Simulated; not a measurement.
## ZrWSe3: from a guess to a relaxed structure

Theory: DFT PBE, scalar-relativistic, plane waves, PAW. Cutoff 420 eV, Gaussian smearing, Γ-centred meshes. Cell and atoms relax first on a coarse mesh, the cell is then made exact in the group found at 0.06 to 0.08 Å, and last on a converged mesh; the steps can't lower the symmetry of their start. No spin polarisation.

This trial cell of ZrWSe3 was written down by chemical analogy (Cmcm, No. 63). Its size is a guess.

```cif
data_structure
_symmetry_space_group_name_H-M 'Cmcm'
_symmetry_Int_Tables_number 63
_cell_length_a 3.7500
_cell_length_b 12.9000
_cell_length_c 9.3000
_cell_angle_alpha 90.000
_cell_angle_beta 90.000
_cell_angle_gamma 90.000
_cell_volume 449.89
loop_
_atom_site_label
_atom_site_type_symbol
_atom_site_symmetry_multiplicity
_atom_site_Wyckoff_symbol
_atom_site_fract_x
_atom_site_fract_y
_atom_site_fract_z
_atom_site_occupancy
Zr1 Zr 4 c 0.50000 0.25000 0.75000 1
W1 W 4 a 0.00000 0.00000 0.50000 1
Se1 Se 4 c 0.00000 0.07700 0.75000 1
Se2 Se 8 f 0.50000 0.13600 0.06400 1
```

The zero of energy is the elements' standard structures at the same level; no fitted shifts are applied.

Problem. Where does the relaxation end?

Solution. The symmetry stays Cmcm (No. 63). The volume per atom shrinks by 11.2 %, from 22.5 to 20.0 Å³. The shortest distance goes from 2.53 Å (W–Se) to 2.56 Å (W–Se). Conventional cell: a = 3.487 Å, b = 12.334 Å, c = 9.285 Å. Zr is surrounded by 6 Se at 2.75–2.86 Å, 2 Se at 3.15 Å, 2 Zr at 3.49 Å and 2 W at 3.59 Å; W is surrounded by 6 Se at 2.56–2.59 Å, 2 W at 3.49 Å and 2 Zr at 3.59 Å; Se on a site of symmetry m2m is surrounded by 2 W at 2.59 Å and 2 Zr at 2.86 Å; Se on a site of symmetry m is surrounded by 2 W at 2.56 Å, 2 Zr at 2.75 Å, 4 Se at 3.15–3.30 Å and 1 Zr at 3.15 Å.

Space group Cmcm (No. 63). a = 3.487 Å, b = 12.334 Å, c = 9.285 Å, α = 90.00°, β = 90.00°, γ = 90.00°
| atom | site | symmetry | x | y | z |
| --- | --- | --- | --- | --- | --- |
| Zr | 4c | m2m | 0.5000 | 0.2778 | 0.7500 |
| W | 4a | 2/m.. | 0.0000 | 0.0000 | 0.5000 |
| Se | 4c | m2m | 0.0000 | 0.0940 | 0.7500 |
| Se | 8f | m.. | 0.5000 | 0.1489 | 0.0433 |

Problem. Give its energy and gap.

Solution.

* Formation energy: −0.49 eV/atom
* Gap on the 10×10×4 mesh of the 10-atom cell: 0 eV (a metal)

The last run used Gaussian smearing of 0.10 eV. Spin–orbit coupling, which can matter for W, is left out. The reference form of Se is held partly by dispersion forces, which this level lacks. A structure relaxed within its symmetry needn't be a true minimum. Another cell of the same search, in P-3m1, lies 136 meV/atom lower, so this cell isn't the stable form at this level.

Wall time of the runs with 10 atoms in the input, where recorded: PBE single point, 88 s; PBE cell relaxation (3 runs), 86 s to 11 min each. They ran on one thread of Arm Neoverse V1. Launch command: `dft run input.yaml --threads 1 --pin off --max-ram 2560MiB --backend cpu --events-out ev --progress --plain --runs-dir out`. This isn't a like-for-like benchmark. The hosts were shared, so the times are rough. The program was a development build.
